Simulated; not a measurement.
The system is MgSe.

```xyz
2
Lattice="4.4903 0.0000 0.0000 -2.2451 3.8887 0.0000 0.0000 0.0000 2.7588" Properties=species:S:1:pos:R:3 pbc="T T T"
Mg    0.0000    0.0000    0.0000
Se    2.2451    1.2962    1.3794
```

The cell was built by a generator and needn't be a form met in nature.

A run of the program on this cell left the log below. Logs are shortened: lines on timing, memory, paths and dates and some standing lists are left out, and cuts for length are marked.

```text
GPUs: using 1 of 1 available (devices: 1).
Engine: dft, x86_64-unknown-linux-gnu
Pseudopotentials: kind: paw
Pseudopotential: Mg, paw, valence charge 10, recommended cutoff 420 eV (normal), Mg.paw
Pseudopotential: Se, paw, valence charge 16, recommended cutoff 420 eV (normal), Se.paw
Functional definition: PBE0
  parameter a = 0.25
  parameter kappa = 0.804
  parameter beta = 0.06672455060314922
  exchange = (1 - a)*pbe_x(kappa = kappa, mu = beta*pi^2/3) + a*exact_x
  correlation = pbe_c(beta = beta)
device memory: the entry about to start is reckoned to put 0.5 GiB on a device that reports 44.7 GiB free (of which the cap on the GPU budget leaves the run 18.0 GiB)
GPU FFT provider: cuFFT
GPU libraries: cuBLAS 13.8.2, cuFFT 12.4.0, cuSOLVER 12.3.4
Crystal: 2 atoms, lattice volume = 48.172 Å³
Basis set: ecut = 420 eV, 939 PW (Γ), exchange–correlation on 64×64×40 points (8 copies of the dense FFT grid, shifted against one another)
Bands: 17, of which v1, the nominal top of the filled ones, is band 13 counted from 1 (12 counted from 0)
Symmetry: 12 space group operations
Space group: P-6m2 (ITA 187), of the structure as read, at distance tolerance 3.6e-5 Å
k-points: 12 of 80 (time reversal used)
Non-local potential: Mg, projectors of the file, l = 0: 3, l = 1: 2, l = 2: 1
Non-local potential: Se, projectors of the file, l = 0: 2, l = 1: 2, l = 2: 3, l = 3: 1
PAW form: soft (Blöchl's): semilocal exchange-correlation on the pseudo side does not see the compensation charge
PAW frozen core: Mg, regenerated for the run's functional, and the local potential with it (the file was generated under x = pbe(κ = 0.804, μ = 0.2195149727645171), c = pbe(β = 0.06672455060314922))
PAW frozen core: Se, regenerated for the run's functional, and the local potential with it (the file was generated under x = pbe(κ = 0.804, μ = 0.2195149727645171), c = pbe(β = 0.06672455060314922))
PAW one-centre angular grid: Mg, 110 points (default); XC on 64 Gauss nodes
PAW one-centre angular grid: Se, 590 points (default); XC on 64 Gauss nodes
Initial density: superposition of atomic densities (neutral atoms: chi_scale 0, normalization atom), corrected by the library's trained network
Initial wavefunctions: pseudopotential atomic-orbital guess
GPU buffer pool allocated for 20480 grid points (all kernels)
GPU transforms: local potential and band sums: pruned to the plane-wave sphere, on 30×30×20
Functional: x = pbe(κ = 0.804, μ = 0.2195149727645171), c = pbe(β = 0.06672455060314922), warm-up for x = 0.75 pbe(κ = 0.804, μ = 0.2195149727645171) + 0.25 exact, c = pbe(β = 0.06672455060314922)
[... 693 lines left out ...]
Free energy (F): -7396.907636 eV
Frozen-core exchange: fock
Harris-Foulkes:  -7396.907636 eV  (|F-HF|=1.82e-12)
Internal energy: -7396.907636 eV  (E = F + TS)
E sigma→0 (E₀):  -7396.907636 eV
Fermi energy:    8.054026 eV
--- Per-component energies (eV) ---
  E_band       = -809.372088
  E_kinetic    = 196.174717
  E_local      = -3938.689868  (includes V_loc(G=0)·N_el)
  E_nonlocal   = -502.424778
  E_hartree    = 1737.966440
  E_xc         = -103.635984
  E_vxc        = -106.092083  (∫ρ·V_xc dr)
  E_exx        = -130.613454  (= α·E_x^exact, valence–valence)
  E_paw        = -2103.908073  (= ΣΔE_a)
  E_vpaw       = 326.954554  (= ΣTr[D̂ρ^β])
  E_aug_tail   = -0.000603  (compensation charges beyond the density's cutoff)
  E_ewald      = -2550.645967
  E_core_change = -1.130067  (= ΣΔE_core)
  E_smearing   = -0.000000  (= −TS)
  E_closure    = 0.000000  (closes the sum)
  Σ components = -7396.907636   (vs F -7396.907636, Δ=0.00e0)
--- Forces (eV/Å), atoms counted from 1 ---
  atom   1  Mg     0.00000000     0.00000000     0.00000000
  atom   2  Se     0.00000000    -0.00000000     0.00000000
  max |Σ_I F_I| component: 9.25e-18 eV/Å
--- Stress (GPa, compression-positive) ---
        0.000097       0.000000       0.000000
        0.000000       0.000097       0.000000
        0.000000       0.000000       0.001971
  P = ⅓ Tr σ = 0.0007 GPa (0.007 kbar)
--- Band table (eV; the first three rows and the last of 12) ---
  k-point 0: bands = ["-74.5385", "-43.4515", "-43.4507", "-43.4507", "-43.4438", "-43.4438", "-39.4442", "-39.4442", "-39.4136", "-7.7429", "5.9729", "5.9729", "6.0077", "9.4939", "13.3683", "14.8576", "14.8576"]
  k-point 1: bands = ["-74.5384", "-43.4509", "-43.4508", "-43.4508", "-43.4438", "-43.4438", "-39.4440", "-39.4440", "-39.4159", "-7.4321", "3.3747", "6.2407", "6.2407", "11.0481", "15.3124", "15.3124", "15.3347"]
  k-point 2: bands = ["-74.5382", "-43.4511", "-43.4511", "-43.4498", "-43.4437", "-43.4437", "-39.4435", "-39.4435", "-39.4197", "-6.8081", "0.8812", "6.7557", "6.7557", "12.5651", "15.5019", "16.5269", "16.5269"]
  k-point 11: bands = ["-74.5380", "-43.4512", "-43.4510", "-43.4497", "-43.4436", "-43.4433", "-39.4464", "-39.4449", "-39.4191", "-5.9476", "2.4546", "3.0489", "4.5678", "10.0636", "11.7478", "15.9278", "17.3395"]
--- Relaxed structure (10 steps of the walk, 10 accepted, 2 SCFs on fresh bases) ---
  F+E_penalty+E_count = -7396.90763595 eV   max|allowed force component| = 1.446e-17 eV/Å   (the final SCF, on the basis selected at the relaxed cell)
  cell:  # Å, volume = 43.0155 Å³
    - [3.786726690218417, -2.4344558452646088e-9, 0.0]
    - [-1.893363343000908, 3.279401512134944, 0.0]
    - [0.0, 0.0, 3.463909190545]
  atoms:
    - { symbol: Mg, position: [-9.251858607474692e-18, -1.8503717008154228e-17, 0.0] }
    - { symbol: Se, position: [0.6666666666666665, 0.3333333333333333, 0.49999999999999994] }
```

Write the input and the command behind it.

Relaxation of cell and atoms with PBE0, no spin polarisation. The files as run (others can give the same):

input
```
crystal:
  lattice:
    - [4.49025951, 0.0, 0.0]
    - [-2.24512975, 3.8886788, 0.0]
    - [0.0, 0.0, 2.7588116]
  atoms:
    - { symbol: Mg, position: [0.0, 0.0, 0.0] }
    - { symbol: Se, position: [0.66666667, 0.33333333, 0.5] }
hamiltonian:
  xc: pbe0
  pseudopotentials: { kind: paw }
kpoints:
  mp_grid: { grid: [4, 4, 5] }
scf:
  occupations: { method: fermi_dirac, width: 0.05 }
output:
  forces: true
  stress: true
  eigenvalues: true
relax:
  f_tol: 0.01
  max_steps: 40
  cell: { stress_tol: 0.05 }
```

Caveat: the k mesh is coarse (spacing up to 0.46 Å⁻¹), so the values aren't converged, least of all with exact exchange; odd divisions of the mesh miss points on the zone boundary, where band edges often lie, so the gap on the mesh can be too wide; the plane-wave basis is chosen anew once the cell has moved, so the energies of steps on either side of that aren't comparable; the PAW data sets come from PBE, with cores solved anew for the run's functional, which leaves a small shift of forces and pressure.

Run time: the PBE0 cell relaxation behind this (2 atoms in its input) needed 2.3 min of wall time on one NVIDIA H100 GPU, with 2 threads of AMD EPYC 7R13 (Zen 3). The host was shared, so the time is rough. The program was a development build.
